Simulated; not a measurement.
**Calculated with an electronic-structure code: SnO, relaxation**

input.yaml:

```yaml
crystal:
  lattice:
    - [0.0, 2.421377, 2.421377]
    - [2.421377, 0.0, 2.421377]
    - [2.421377, 2.421377, 0.0]
  atoms:
    - { symbol: Sn, position: [0.0, 0.0, 0.0] }
    - { symbol: O, position: [0.5, 0.5, 0.5] }
  symmetry: { tolerance: 0.0003 }
kpoints:
  mp_grid: { grid: [9, 9, 9], shift: [0, 0, 0] }
magnetization:
  spin_polarized: false
scf:
  occupations: { method: cold, width: 0.011 }
  lower_state_search: "off"
hamiltonian:
  pseudopotentials: { kind: paw }
  xc: pbe
basis:
  ecutwfc: 420
  fft_grid_basis: typed
relax:
  max_steps: 40
  cell: { p_target: 0.0 }
output:
  forces: true
  stress: true
  eigenvalues: true
  bader: true
  populations: true
  elf: true
  write_potential: true
  volumetric_format: npy
  dos:
    e_range: [-12, 8]
    de: 0.05
    projected: { site_lists: { O: [O], Sn: [Sn] } }
checkpoint:
  read: saved_state
```

Run with:

```bash
dft run input.yaml --threads 2 --pin off --max-ram 3584MiB --backend cpu --events-out ev --progress --plain --runs-dir out
```

Origin of the cell: a known structure type with other elements, at an estimated volume, so it need not be a known compound.

The saved state is a converged single point of the same cell.

Steps («new basis» is an SCF on plane waves selected anew at the same cell):

| step | ΔF (meV/atom) | max force component (eV/Å) | P (GPa) | volume (Å³) | SCF iterations | step was |
| --- | --- | --- | --- | --- | --- | --- |
| 1 | 0.0 | 0.000 | 22.49 | 28.39 | 4 | accepted |
| 2 | -139.0 | 0.000 | 1.08 | 32.75 | 5 | accepted |
| 3 | -139.2 | 0.000 | 0.20 | 33.01 | 3 | accepted |
| 4 | -139.2 | 0.000 | 0.00 | 33.07 | 3 | accepted |
| 5 | -151.6 | 0.000 | 1.04 | 33.07 | 6 | new basis |
| 6 | -151.8 | 0.000 | 0.09 | 33.38 | 4 | accepted |
| 7 | -151.7 | 0.000 | 0.00 | 33.41 | 3 | accepted |
| 8 | -152.2 | 0.000 | 0.02 | 33.41 | 5 | new basis |

Before:

Space group Fm-3m (No. 225); the run's cell has a = 3.424 Å, b = 3.424 Å, c = 3.424 Å, α = 60.00°, β = 60.00°, γ = 60.00°. Shortest distances: O–Sn 2.42 Å, Sn–Sn 3.42 Å, O–O 3.42 Å.

After:

Space group Fm-3m (No. 225); the run's cell has a = 3.615 Å, b = 3.615 Å, c = 3.615 Å, α = 60.00°, β = 60.00°, γ = 60.00°. Shortest distances: O–Sn 2.56 Å.

```xyz
2
Lattice="0.0000 2.5564 2.5564 2.5564 0.0000 2.5564 2.5564 2.5564 0.0000" Properties=species:S:1:pos:R:3 pbc="T T T"
Sn    0.0000    0.0000    0.0000
O     2.5564    2.5564    2.5564
```

- Free energy lowered by: 152.2 meV/atom
- Volume change: 17.68 %
- Final pressure: 0.02 GPa
- Relaxation steps listed: 8

Caveats: the relaxation held the start's symmetry, so the end may be a saddle point.

The run took 8.8 s on 2 threads of Arm Neoverse V1, on a shared host, peak memory 0.31 GiB, from a saved density.
